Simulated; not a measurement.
# HgSe: from a guess to a relaxed structure

Where does this trial cell of HgSe go when cell and atoms are let free?

Program: an electronic-structure code. Level of theory: DFT PBE, scalar-relativistic, plane waves, PAW. These are calculated values, not measurements.

2 further runs of the same task are left out: 2 that didn't finish.

### Step 1. The system as given

It takes space group P3_121 (No. 152, trigonal). Conventional cell: a = 6.416 Å, b = 6.416 Å, c = 3.784 Å, α = 90.00°, β = 90.00°, γ = 120.00°. Around Hg (site symmetry 2) lie 4 Se at 2.46 to 2.50 Å. Se (site symmetry 2) has 4 Hg at 2.46 to 2.50 Å as nearest neighbours.

Coordinates:

```
CELL_PARAMETERS angstrom
6.41624 0.00000 0.00000
-3.20812 5.55663 0.00000
0.00000 0.00000 3.78394
ATOMIC_POSITIONS crystal
Hg 0.62265 0.62265 0.00000
Hg 0.37735 0.00000 0.33333
Hg 0.00000 0.37735 0.66667
Se 0.00000 0.62265 0.16667
Se 0.37735 0.37735 0.50000
Se 0.62265 0.00000 0.83333
```

The cell is invented: 4-connected net, two elements alternating (P3_121, No. 152). Its size is a rough estimate.

### Step 2. The guess as it stands, on a coarse mesh

input.yaml

```yaml
crystal:
  lattice:
    - [6.41624371, 0.0, 0.0]
    - [-3.20812186, 5.55663005, 0.0]
    - [0.0, 0.0, 3.78393801]
  atoms:
    - { symbol: Hg, position: [0.62265098, 0.62265098, 0.0] }
    - { symbol: Hg, position: [0.37734902, 0.0, 0.33333333] }
    - { symbol: Hg, position: [0.0, 0.37734902, 0.66666667] }
    - { symbol: Se, position: [0.0, 0.62265098, 0.16666667] }
    - { symbol: Se, position: [0.37734902, 0.37734902, 0.5] }
    - { symbol: Se, position: [0.62265098, 0.0, 0.83333333] }
basis:
  ecutwfc: 420
kpoints:
  mp_grid: { grid: [3, 3, 4] }
hamiltonian:
  xc: pbe
scf:
  occupations: { method: gaussian, width: 0.1 }
  lower_state_search: "off"
output:
  forces: true
  stress: true
  eigenvalues: true
```

Command:

```
> dft run input.yaml --threads 1 --pin off --max-ram 2560MiB --backend cpu --events-out ev --progress --plain --runs-dir out
```

What it wrote, shortened:

```text
[...]
SCF converged after 7 iterations
Free energy (F): -57845.783393 eV
[...]
E sigma→0 (E₀):  -57845.781815 eV
Entropy (-TS):   -0.003155 eV (-0.526 meV/atom)
Fermi energy:    12.892325 eV
[...]
--- Forces (eV/Å), atoms counted from 1 ---
  atom   1  Hg     0.67078971     1.16184186     0.00000000
  atom   2  Hg    -1.34157942    -0.00000000    -0.00000000
  atom   3  Hg     0.67078971    -1.16184185    -0.00000000
  atom   4  Se    -0.70707950     1.22469763     0.00000000
  atom   5  Se    -0.70707950    -1.22469763    -0.00000000
  atom   6  Se     1.41415901     0.00000000     0.00000000
[...]
--- Stress (GPa, compression-positive) ---
       22.619970       0.000000       0.000000
        0.000000      22.619970       0.000000
        0.000000       0.000000      29.626910
  P = ⅓ Tr σ = 24.9556 GPa (249.556 kbar)
--- Band table (eV; the first three rows and the last of 10) ---
[...]
```

Wall time 8 s (1 thread of Arm Neoverse V1, shared host); peak memory 0.37 GiB.

Read-out: pressure 25.0 GPa, largest force 1.41 eV/Å, gap on this mesh none (metal). A cheap, loose relaxation comes first.

### Step 3. A loose first relaxation

Changes to input.yaml since step 2:

```diff
@@ -25 +25,6 @@
   eigenvalues: true
+relax:
+  adjacent_minimum: "off"
+  f_tol: 0.04
+  max_steps: 70
+  cell: { stress_tol: 0.4 }
```

Command:

```
> dft run input.yaml --threads 1 --pin off --max-ram 2560MiB --backend cpu --events-out ev --progress --plain --runs-dir out
```

What it wrote:

```text
Warning: RAYON_NUM_THREADS=1 ignored (pool sized by the plan → 1); use --threads N
Engine: dft, aarch64-unknown-linux-gnu
Pseudopotentials: kind: paw
Pseudopotential: Hg, paw, valence charge 20, recommended cutoff 420 eV (normal), Hg.paw
Pseudopotential: Se, paw, valence charge 16, recommended cutoff 420 eV (normal), Se.paw
Functional definition: PBE
  parameter kappa = 0.804
  parameter beta = 0.06672455060314922
  exchange = pbe_x(kappa = kappa, mu = beta*pi^2/3)
  correlation = pbe_c(beta = beta)
Crystal: 6 atoms, lattice volume = 134.908 Å³
Basis set: ecut = 420 eV, 2665 PW (Γ), exchange–correlation on 90×90×54 points (8 copies of the dense FFT grid, shifted against one another)
Bands: 65, of which v1, the nominal top of the filled ones, is band 54 counted from 1 (53 counted from 0)
Symmetry: 6 space group operations
Space group: P3121 (ITA 152), of the structure as read, at distance tolerance 5.1e-5 Å
k-points: 10 of 36 (time reversal used)
Non-local potential: Hg, projectors of the file, l = 0: 3, l = 1: 2, l = 2: 2, l = 3: 1
Non-local potential: Se, projectors of the file, l = 0: 2, l = 1: 2, l = 2: 3, l = 3: 1
PAW form: soft (Blöchl's): semilocal exchange-correlation on the pseudo side does not see the compensation charge
PAW one-centre angular grid: Hg, 590 points (default); XC on 64 Gauss nodes
PAW one-centre angular grid: Se, 590 points (default); XC on 64 Gauss nodes
Initial density: superposition of atomic densities (neutral atoms: chi_scale 0, normalization atom), corrected by the library's trained network
Initial wavefunctions: pseudopotential atomic-orbital guess
Functional: x = pbe(κ = 0.804, μ = 0.2195149727645171), c = pbe(β = 0.06672455060314922)
SCF iter   1: F=—  HF=-57845.779910 eV  |F-HF|=—  |Δ(HF+E_count)|=         —  Δρ=1.92e-3  dr2=4.58e-3  ethr=1.77e-3  ⟨swp⟩=5.8  Hψ=2239  notcnv=0  defer=11
preconditioner: auto → Resta (q_TF=auto, 2.629 Å⁻¹)  ε∞=4.7  [insulator: Δε(μ)=1.425 eV  Ē_g=12.157 eV  σ=0.100 eV  W_gap=0.50  n_scr=44 (ndim 8)  ℏωp=23.5 eV  f_vac=0.093  D(μ)=0.63/eV (n_scr^D=0)  ε∞_Penn≈4.7]
SCF iter   2: F=—  HF=-57845.783347 eV  |F-HF|=—  |Δ(HF+E_count)|=   3.44e-3  Δρ=1.09e-3  dr2=1.37e-3  ethr=4.24e-6  ⟨swp⟩=2.0  Hψ=1040  notcnv=0  defer=13
SCF iter   3: F=—  HF=-57845.783347 eV  |F-HF|=—  |Δ(HF+E_count)|=   1.07e-7  Δρ=2.68e-4  dr2=7.32e-5  ethr=1.27e-6  ⟨swp⟩=2.0  Hψ=869  notcnv=0  defer=13
SCF iter   4: F=—  HF=-57845.783384 eV  |F-HF|=—  |Δ(HF+E_count)|=   3.70e-5  Δρ=1.08e-4  dr2=1.30e-5  ethr=6.78e-8  ⟨swp⟩=2.0  Hψ=1027  notcnv=0  defer=13
SCF iter   5: F=—  HF=-57845.783391 eV  |F-HF|=—  |Δ(HF+E_count)|=   6.88e-6  Δρ=4.51e-5  dr2=2.48e-6  ethr=1.21e-8  ⟨swp⟩=2.0  Hψ=972  notcnv=0  defer=13
SCF iter   6: F=—  HF=-57845.783392 eV  |F-HF|=—  |Δ(HF+E_count)|=   1.59e-6  Δρ=1.13e-5  dr2=2.61e-7  ethr=2.29e-9  ⟨swp⟩=2.0  Hψ=1019  notcnv=0  defer=13
SCF iter   7: F=-57845.783393 eV  HF=-57845.783393 eV  |F-HF|=5.41e-8  |Δ(HF+E_count)|=   1.63e-7  Δρ=5.69e-6  dr2=4.94e-8  ethr=9.26e-11  ⟨swp⟩=9.6  Hψ=2972  notcnv=0
SCF 1 converged in 7 iterations: F = -57845.783393 eV  dr2 = 4.94e-8
relax step   1: F+E_penalty+E_count = -57845.78339260 eV  Δ(F+E_penalty+E_count) = +0.000e0 eV  max|allowed force component| = 1.414e0 eV/Å  Δτ_max = 0.0000 Å  P = +24.956 GPa  Ω = 134.908 Å³  (7 SCF iters, dr2 threshold 1.00e-7 eV, accepted)
Crystal: 6 atoms, lattice volume = 153.213 Å³
Basis set: ecut = 420 eV, 3025 PW (Γ), exchange–correlation on 90×90×54 points (8 copies of the dense FFT grid, shifted against one another)
Initial density: handed on by an earlier stage of this run
Initial wavefunctions: those handed on with the density
iter 1 solved again at ethr=2.90e-5 eV; its pass at ethr=3.10e-3 eV (dr2=3.14e-2 eV) is discarded
SCF iter   1: F=—  HF=-57847.823020 eV  |F-HF|=—  |Δ(HF+E_count)|=         —  Δρ=5.30e-3  dr2=3.17e-2  ethr=2.90e-5  ⟨swp⟩=2.3  Hψ=3946  notcnv=0
preconditioner: auto → Resta (q_TF=auto, 2.574 Å⁻¹)  ε∞=4.7  [insulator: Δε(μ)=1.456 eV  Ē_g=11.430 eV  σ=0.100 eV  W_gap=0.51  n_scr=44 (ndim 8)  ℏωp=22.0 eV  f_vac=0.127  D(μ)=0.67/eV (n_scr^D=0)  ε∞_Penn≈4.7]
SCF iter   2: F=—  HF=-57847.815562 eV  |F-HF|=—  |Δ(HF+E_count)|=   7.46e-3  Δρ=2.55e-3  dr2=6.07e-3  ethr=2.90e-5  ⟨swp⟩=2.7  Hψ=1119  notcnv=0
SCF iter   3: F=—  HF=-57847.815294 eV  |F-HF|=—  |Δ(HF+E_count)|=   2.69e-4  Δρ=6.49e-4  dr2=5.17e-4  ethr=5.62e-6  ⟨swp⟩=2.6  Hψ=1092  notcnv=0
SCF iter   4: F=—  HF=-57847.815550 eV  |F-HF|=—  |Δ(HF+E_count)|=   2.56e-4  Δρ=2.01e-4  dr2=6.65e-5  ethr=4.79e-7  ⟨swp⟩=2.0  Hψ=1083  notcnv=0
SCF iter   5: F=—  HF=-57847.815584 eV  |F-HF|=—  |Δ(HF+E_count)|=   3.43e-5  Δρ=6.44e-5  dr2=9.84e-6  ethr=6.16e-8  ⟨swp⟩=2.0  Hψ=1071  notcnv=0
SCF iter   6: F=—  HF=-57847.815593 eV  |F-HF|=—  |Δ(HF+E_count)|=   8.81e-6  Δρ=2.46e-5  dr2=1.01e-6  ethr=9.11e-9  ⟨swp⟩=2.0  Hψ=1093  notcnv=0
SCF iter   7: F=-57847.815595 eV  HF=-57847.815595 eV  |F-HF|=6.77e-8  |Δ(HF+E_count)|=   1.54e-6  Δρ=3.92e-6  dr2=4.02e-8  ethr=5.56e-10  ⟨swp⟩=7.0  Hψ=2915  notcnv=0
SCF 2 converged in 7 iterations: F = -57847.815595 eV  dr2 = 4.02e-8
relax step   2: F+E_penalty+E_count = -57847.81559463 eV  Δ(F+E_penalty+E_count) = -2.032e0 eV  max|allowed force component| = 3.216e-1 eV/Å  Δτ_max = 0.0354 Å  P = +9.492 GPa  Ω = 153.213 Å³  energy of the carried Pulay correction = -4.407e-3 eV  (7 SCF iters, dr2 threshold 6.00e-7 eV, accepted)
Crystal: 6 atoms, lattice volume = 167.409 Å³
Basis set: ecut = 420 eV, 3253 PW (Γ), exchange–correlation on 90×90×54 points (8 copies of the dense FFT grid, shifted against one another)
iter 1 solved again at ethr=3.03e-5 eV; its pass at ethr=3.10e-3 eV (dr2=3.27e-2 eV) is discarded
SCF iter   1: F=—  HF=-57848.375571 eV  |F-HF|=—  |Δ(HF+E_count)|=         —  Δρ=5.80e-3  dr2=3.20e-2  ethr=3.03e-5  ⟨swp⟩=2.4  Hψ=3990  notcnv=0
preconditioner: auto → Resta (q_TF=auto, 2.536 Å⁻¹)  ε∞=4.7  [insulator: Δε(μ)=1.336 eV  Ē_g=10.939 eV  σ=0.100 eV  W_gap=0.53  n_scr=44 (ndim 8)  ℏωp=21.1 eV  f_vac=0.156  D(μ)=0.71/eV (n_scr^D=0)  ε∞_Penn≈4.7]
SCF iter   2: F=—  HF=-57848.367995 eV  |F-HF|=—  |Δ(HF+E_count)|=   7.58e-3  Δρ=2.88e-3  dr2=6.03e-3  ethr=2.96e-5  ⟨swp⟩=2.9  Hψ=1088  notcnv=0
SCF iter   3: F=—  HF=-57848.367251 eV  |F-HF|=—  |Δ(HF+E_count)|=   7.44e-4  Δρ=5.07e-4  dr2=2.65e-4  ethr=5.58e-6  ⟨swp⟩=2.0  Hψ=1053  notcnv=0
SCF iter   4: F=—  HF=-57848.367413 eV  |F-HF|=—  |Δ(HF+E_count)|=   1.62e-4  Δρ=1.38e-4  dr2=3.26e-5  ethr=2.45e-7  ⟨swp⟩=2.0  Hψ=1177  notcnv=0
SCF iter   5: F=—  HF=-57848.367427 eV  |F-HF|=—  |Δ(HF+E_count)|=   1.46e-5  Δρ=4.20e-5  dr2=5.62e-6  ethr=3.01e-8  ⟨swp⟩=2.0  Hψ=1083  notcnv=0
SCF iter   6: F=—  HF=-57848.367434 eV  |F-HF|=—  |Δ(HF+E_count)|=   6.34e-6  Δρ=1.97e-5  dr2=9.81e-7  ethr=5.21e-9  ⟨swp⟩=2.0  Hψ=1083  notcnv=0
SCF iter   7: F=-57848.367435 eV  HF=-57848.367435 eV  |F-HF|=1.56e-7  |Δ(HF+E_count)|=   1.41e-6  Δρ=6.04e-6  dr2=1.25e-7  ethr=5.56e-10  ⟨swp⟩=7.8  Hψ=3100  notcnv=0
SCF 3 converged in 7 iterations: F = -57848.367435 eV  dr2 = 1.25e-7
relax step   3: F+E_penalty+E_count = -57848.36743520 eV  Δ(F+E_penalty+E_count) = -5.518e-1 eV  max|allowed force component| = 1.834e-1 eV/Å  Δτ_max = 0.0624 Å  P = +2.981 GPa  Ω = 167.409 Å³  energy of the carried Pulay correction = -7.461e-3 eV  (7 SCF iters, dr2 threshold 6.00e-7 eV, accepted)
[... from here on, the SCF cycles and remarks between the steps are left out ...]
relax step   4: F+E_penalty+E_count = -57848.45061468 eV  Δ(F+E_penalty+E_count) = -8.318e-2 eV  max|allowed force component| = 1.215e-1 eV/Å  Δτ_max = 0.0434 Å  P = +0.162 GPa  Ω = 176.734 Å³  energy of the carried Pulay correction = -9.317e-3 eV  (7 SCF iters, dr2 threshold 6.00e-7 eV, accepted)
relax step   5: F+E_penalty+E_count = -57848.46670112 eV  Δ(F+E_penalty+E_count) = -1.609e-2 eV  max|allowed force component| = 6.534e-2 eV/Å  Δτ_max = 0.0610 Å  P = -0.083 GPa  Ω = 177.247 Å³  energy of the carried Pulay correction = -9.416e-3 eV  (8 SCF iters, dr2 threshold 6.00e-7 eV, accepted)
relax step   6: F+E_penalty+E_count = -57848.47054430 eV  Δ(F+E_penalty+E_count) = -3.843e-3 eV  max|allowed force component| = 4.701e-2 eV/Å  Δτ_max = 0.0253 Å  P = -0.066 GPa  Ω = 177.038 Å³  energy of the carried Pulay correction = -9.376e-3 eV  (6 SCF iters, dr2 threshold 2.67e-7 eV, accepted)
relax step   7: F+E_penalty+E_count = -57848.47574585 eV  Δ(F+E_penalty+E_count) = -5.202e-3 eV  max|allowed force component| = 1.778e-2 eV/Å  Δτ_max = 0.0759 Å  P = +0.020 GPa  Ω = 176.330 Å³  energy of the carried Pulay correction = -9.239e-3 eV  (7 SCF iters, dr2 threshold 1.38e-7 eV, accepted)
relax step   8: F+E_penalty+E_count = -57848.49644351 eV  Δ(F+E_penalty+E_count) = -2.070e-2 eV  max|allowed force component| = 1.851e-2 eV/Å  Δτ_max = 0.0000 Å  P = +0.275 GPa  Ω = 176.330 Å³  stress off target by 5.54e-1 GPa  SCF on the basis re-selected at this cell (its energy is not comparable with the rows above)  (7 SCF iters)
relax step   9: F+E_penalty+E_count = -57848.49977659 eV  Δ(F+E_penalty+E_count) = -3.333e-3 eV  max|allowed force component| = 5.655e-2 eV/Å  Δτ_max = 0.0294 Å  P = +0.039 GPa  Ω = 177.339 Å³  energy of the carried Pulay correction = -1.587e-4 eV  (5 SCF iters, dr2 threshold 6.00e-7 eV, accepted)
relax step  10: F+E_penalty+E_count = -57848.50058778 eV  Δ(F+E_penalty+E_count) = -8.112e-4 eV  max|allowed force component| = 3.054e-2 eV/Å  Δτ_max = 0.0120 Å  P = -0.033 GPa  Ω = 178.021 Å³  energy of the carried Pulay correction = -2.714e-4 eV  (5 SCF iters, dr2 threshold 2.00e-7 eV, accepted)
iter 1 solved again at ethr=1.84e-7 eV; its pass at ethr=3.10e-3 eV (dr2=1.98e-4 eV) is discarded
SCF iter   1: F=—  HF=-57848.495346 eV  |F-HF|=—  |Δ(HF+E_count)|=         —  Δρ=3.24e-4  dr2=4.68e-6  ethr=1.84e-7  ⟨swp⟩=3.0  Hψ=3939  notcnv=0
preconditioner: auto → Resta (q_TF=auto, 2.510 Å⁻¹)  ε∞=4.7  [insulator: Δε(μ)=1.408 eV  Ē_g=10.621 eV  σ=0.100 eV  W_gap=0.53  n_scr=44 (ndim 8)  ℏωp=20.5 eV  f_vac=0.169  D(μ)=0.71/eV (n_scr^D=0)  ε∞_Penn≈4.7]
SCF iter   2: F=—  HF=-57848.499366 eV  |F-HF|=—  |Δ(HF+E_count)|=   4.02e-3  Δρ=1.64e-4  dr2=1.12e-6  ethr=4.33e-9  ⟨swp⟩=2.1  Hψ=922  notcnv=0
SCF iter   3: F=—  HF=-57848.500811 eV  |F-HF|=—  |Δ(HF+E_count)|=   1.45e-3  Δρ=1.45e-5  dr2=3.85e-8  ethr=1.04e-9  ⟨swp⟩=2.0  Hψ=921  notcnv=0
SCF iter   4: F=—  HF=-57848.500822 eV  |F-HF|=—  |Δ(HF+E_count)|=   1.07e-5  Δρ=2.01e-6  dr2=1.13e-8  ethr=3.56e-12  ⟨swp⟩=7.2  Hψ=2814  notcnv=0
SCF iter   5: F=-57848.500822 eV  HF=-57848.500822 eV  |F-HF|=2.65e-9  |Δ(HF+E_count)|=   5.60e-8  Δρ=9.13e-7  dr2=3.36e-9  ethr=3.56e-12  ⟨swp⟩=4.3  Hψ=2216  notcnv=0
SCF 11 converged in 5 iterations: F = -57848.500822 eV  dr2 = 3.36e-9
relax step  11: F+E_penalty+E_count = -57848.50082218 eV  Δ(F+E_penalty+E_count) = -2.344e-4 eV  max|allowed force component| = 3.054e-2 eV/Å  Δτ_max = 0.0000 Å  P = -0.034 GPa  Ω = 178.021 Å³  stress off target by 1.09e-1 GPa  SCF on the basis re-selected at this cell (its energy is not comparable with the rows above)  (5 SCF iters)
basis re-selected at this cell: Δ(F+E_penalty+E_count) = -2.344e-4 eV, ΔP = -0.002 GPa vs the last step (what re-selecting the basis moved, of the pressure what is left beyond the Pulay correction that the steps carried, after the strain that the cell walked since its last selection, with what the two solves' SCF thresholds leave and, on support functions, any second-order correction that the steps lacked; it is no measure of the basis error at this ecutwfc). This SCF's stress stands 1.09e-1 GPa from its target on what of the cell is left free (relax.cell.stress_tol is 4.00e-1 GPa) and its largest allowed force component is 3.05e-2 eV/Å (relax.f_tol is 4.00e-2 eV/Å): within both
SCF converged after 5 iterations
Free energy (F): -57848.500822 eV
Harris-Foulkes:  -57848.500822 eV  (|F-HF|=2.65e-9)
Internal energy: -57848.497258 eV  (E = F + TS)
E sigma→0 (E₀):  -57848.499040 eV
Entropy (-TS):   -0.003564 eV (-0.594 meV/atom)
Fermi energy:    7.713616 eV
--- Per-component energies (eV) ---
  E_band       = -2681.672970
  E_kinetic    = 2160.623565
  E_local      = -17545.419289  (includes V_loc(G=0)·N_el)
  E_nonlocal   = -1566.670470
  E_hartree    = 8007.206331
  E_xc         = -970.452672
  E_vxc        = -1076.741370  (∫ρ·V_xc dr)
  E_paw        = -35568.021156  (= ΣΔE_a)
  E_vpaw       = -667.883344  (= ΣTr[D̂ρ^β])
  E_aug_tail   = 0.001040  (compensation charges beyond the density's cutoff)
  E_ewald      = -12365.764608
  E_smearing   = -0.003564  (= −TS)
  E_closure    = -0.000000  (closes the sum)
  Σ components = -57848.500822   (vs F -57848.500822, Δ=0.00e0)
--- Forces (eV/Å), atoms counted from 1 ---
  atom   1  Hg    -0.00170456    -0.00295239     0.00000000
  atom   2  Hg     0.00340913     0.00000000     0.00000000
  atom   3  Hg    -0.00170456     0.00295239     0.00000000
  atom   4  Se     0.01526773    -0.02644448    -0.00000000
  atom   5  Se     0.01526773     0.02644448     0.00000000
  atom   6  Se    -0.03053545    -0.00000000    -0.00000000
  max |Σ_I F_I| component: 1.04e-17 eV/Å
--- Stress (GPa, compression-positive) ---
        0.002713       0.000000      -0.000000
        0.000000       0.002713      -0.000000
       -0.000000      -0.000000      -0.108532
  P = ⅓ Tr σ = -0.0344 GPa (-0.344 kbar)
--- Band table (eV; the first three rows and the last of 10) ---
  k-point 0: bands = ["-106.3269", "-106.3269", "-106.3269", "-54.8370", "-54.8369", "-54.8369", "-54.7672", "-54.7671", "-54.7671", "-54.7666", "-54.7666", "-54.7665", "-39.3693", "-39.3693", "-39.3691", "-39.3681", "-39.3680", "-39.3680", "-39.3029", "-39.3029", "-39.3028", "-39.2826", "-39.2826", "-39.2826", "-39.2670", "-39.2670", "-39.2670", "-5.0771", "-4.3804", "-4.3804", "1.0900", "1.0900", "1.3958", "1.3958", "1.3977", "1.5753", "1.6601", "1.7181", "1.7181", "1.7488", "1.8070", "1.8070", "1.8384", "1.9994", "1.9994", "3.2907", "3.2907", "4.2352", "5.7463", "6.9087", "6.9087", "6.9304", "7.5994", "7.7088", "7.7088", "10.7644", "10.7644", "12.6338", "12.6338", "13.0054", "13.3847", "14.9871", "14.9871", "16.0509", "16.0509"]
  k-point 1: bands = ["-106.3269", "-106.3269", "-106.3269", "-54.8370", "-54.8369", "-54.8368", "-54.7672", "-54.7671", "-54.7671", "-54.7666", "-54.7666", "-54.7666", "-39.3693", "-39.3692", "-39.3691", "-39.3681", "-39.3681", "-39.3680", "-39.3029", "-39.3029", "-39.3028", "-39.2826", "-39.2826", "-39.2826", "-39.2670", "-39.2670", "-39.2669", "-4.9283", "-4.4520", "-4.3009", "1.0547", "1.2321", "1.3501", "1.4014", "1.5213", "1.5571", "1.6007", "1.6274", "1.7348", "1.7452", "1.8277", "1.8320", "1.8754", "2.0908", "2.1050", "3.0769", "3.7710", "4.2760", "5.7068", "5.8356", "5.9592", "6.3927", "7.2732", "7.2760", "9.1166", "10.7133", "11.0455", "11.1514", "13.2814", "13.4678", "14.0343", "14.3873", "14.9078", "15.0400", "16.3475"]
  k-point 2: bands = ["-106.3269", "-106.3269", "-106.3269", "-54.8369", "-54.8369", "-54.8368", "-54.7671", "-54.7671", "-54.7670", "-54.7667", "-54.7667", "-54.7667", "-39.3694", "-39.3691", "-39.3691", "-39.3681", "-39.3681", "-39.3680", "-39.3029", "-39.3028", "-39.3028", "-39.2826", "-39.2826", "-39.2826", "-39.2670", "-39.2670", "-39.2670", "-4.6344", "-4.6344", "-4.2517", "1.0592", "1.3361", "1.3361", "1.4642", "1.4642", "1.5549", "1.5856", "1.6433", "1.6433", "1.8149", "1.8149", "1.9062", "2.0088", "2.0088", "2.1803", "3.4824", "3.4824", "4.3274", "5.6642", "5.6830", "5.6830", "6.2751", "6.2751", "6.5199", "10.3810", "10.3810", "10.5448", "11.2491", "11.2491", "14.1666", "14.4993", "14.4993", "16.0950", "16.0950", "16.7073"]
  k-point 9: bands = ["-106.3269", "-106.3269", "-106.3269", "-54.8370", "-54.8368", "-54.8368", "-54.7672", "-54.7672", "-54.7670", "-54.7667", "-54.7667", "-54.7667", "-39.3693", "-39.3692", "-39.3692", "-39.3681", "-39.3681", "-39.3680", "-39.3029", "-39.3029", "-39.3028", "-39.2826", "-39.2826", "-39.2826", "-39.2670", "-39.2670", "-39.2669", "-4.5226", "-4.5226", "-4.4571", "0.8810", "1.2639", "1.3557", "1.3557", "1.4959", "1.4959", "1.5162", "1.6783", "1.6783", "1.8815", "1.8815", "1.9535", "2.0424", "2.1493", "2.1493", "3.1160", "3.6196", "3.6196", "5.7671", "5.7671", "6.4644", "6.4644", "6.8305", "7.1192", "9.5908", "9.5908", "10.9568", "11.7087", "13.4664", "13.4664", "14.1065", "14.1065", "14.1263", "14.2865", "14.7596"]
--- Relaxed structure (9 steps of the walk, 9 accepted, 2 SCFs on fresh bases) ---
  F+E_penalty+E_count = -57848.50082218 eV   max|allowed force component| = 3.054e-2 eV/Å   (the final SCF, on the basis selected at the relaxed cell)
  cell:  # Å, volume = 178.0206 Å³
    - [6.863285379602237, 3.0878811213311097e-9, -2.017119684904696e-32]
    - [-3.431642692475302, 5.94377949061392, 7.940693525720032e-17]
    - [-2.432874613294258e-26, 5.407430724753257e-17, 4.363907398355841]
  atoms:
    - { symbol: Hg, position: [0.6619725726137122, 0.6619725726137122, 3.7012478829620474e-18] }
    - { symbol: Hg, position: [0.3380274273862876, -2.7511497962229125e-19, 0.33333333333333326] }
    - { symbol: Hg, position: [-3.0788118984085374e-17, 0.33802742738628766, 0.6666666666666665] }
    - { symbol: Se, position: [-7.581358421141158e-19, 0.608297731532117, 0.16666666666666663] }
    - { symbol: Se, position: [0.39170226846788303, 0.391702268467883, 0.4999999999999999] }
    - { symbol: Se, position: [0.608297731532117, -1.968116564390987e-19, 0.833333333333333] }
```

Run time: 2.1 min. Hardware: 1 thread of Arm Neoverse V1, shared host; peak memory 0.44 GiB.

Step by step:

```
step  E - E(step 1) (eV/cell)  largest force component (eV/Å)  pressure (GPa)  volume (Å³)
   1                   0.0000                          1.4142           24.96       134.91
   2                  -2.0322                          0.3216            9.49       153.21
   3                  -2.5840                          0.1834            2.98       167.41
   4                  -2.6672                          0.1215            0.16       176.73
   5                  -2.6833                          0.0653           -0.08       177.25
   6                  -2.6872                          0.0470           -0.07       177.04
   7                  -2.6924                          0.0178            0.02       176.33
   8                  -2.7131                          0.0185            0.28       176.33
   9                  -2.7164                          0.0566            0.04       177.34
  10                  -2.7172                          0.0305           -0.03       178.02
  11                  -2.7174                          0.0305           -0.03       178.02
```

Step 1 is the start. Steps 8, 11 each repeat the geometry before them on a plane-wave basis chosen anew, so the energy can jump there without any move.

|  | before | after | change |
| --- | --- | --- | --- |
| a (Å) | 6.416 | 6.863 | +7.0 % |
| b (Å) | 6.416 | 6.863 | +7.0 % |
| c (Å) | 3.784 | 4.364 | +15.3 % |
| volume (Å³/atom) | 22.48 | 29.67 | +32.0 % |
| shortest distance (Å) | 2.461 | 2.627 | +6.7 % |
| space group (0.01 Å) | P3_121 | P3_121 | same |

Forces and stress were held to the start's 6 operations: a distortion of lower symmetry was not tested.

(Continued in part 2 of 2.)
